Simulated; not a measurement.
Theory: DFT PBE, scalar-relativistic, plane waves, PAW, and for the lanthanide a 4f-in-core norm-conserving potential. All cells share a 660 eV cutoff and Γ-centred k meshes spaced at most about 0.3 Å⁻¹ (about 0.25 or finer for metals, 2π included). No spin polarisation.

All energies are static (0 K, no zero-point motion).

Two forms of PrAs3Au2 were relaxed alike.

A. Space group P6/mmm (No. 191), hexagonal, a = 5.874 Å, c = 4.452 Å. Pr has 6 Au at 3.39 Å and 12 As at 3.69 Å; around As lie 4 Au at 2.80 Å, 4 As at 2.94 Å and 4 Pr at 3.69 Å; Au is surrounded by 6 As at 2.80 Å, 3 Au at 3.39 Å and 3 Pr at 3.39 Å.

B. Space group P4mm (No. 99), tetragonal, a = 4.270 Å, c = 7.716 Å. Around Pr lie 1 Au at 3.06 Å, 4 As at 3.26 Å, 4 Au at 3.30 Å and 4 As at 3.65 Å; As on a site of symmetry 2mm is surrounded by 4 Au at 2.68–2.73 Å, 4 As at 3.02 Å and 2 Pr at 3.65 Å; As on a site of symmetry 4mm has 1 Au at 2.55 Å, 4 Pr at 3.26 Å and 4 Au at 3.54 Å; around Au on its first site lie 5 As at 2.55–2.68 Å and 4 Pr at 3.30 Å; Au on its second site has 4 As at 2.73 Å, 1 Pr at 3.06 Å and 4 As at 3.54 Å.

Question: Which is lower in energy, and by how much?

Answer: B is lower, by 30 meV/atom. A has space group P6/mmm (No. 191), 22.2 Å³/atom and no gap on its mesh; B has space group P4mm (No. 99), 23.4 Å³/atom and no gap. Counting As atoms around Au and Pr (those within 1.25 times the shortest such distance or 1.15 times the sum of covalent radii, 1.27 where that leaves under three; a plus sign parts nearer from farther groups; a slash parts the counts of unlike sites), A has Pr 12, Au 6 and B has Pr 4+4, Au 4/5. The lower one is the more open, so pressure narrows the difference. Both come from invented guesses.

Spin–orbit coupling, which can matter for Au, is left out. Cells relaxed within their symmetry can be saddle points.

The lanthanide is trivalent by construction, without f bands, f moments or other valences.
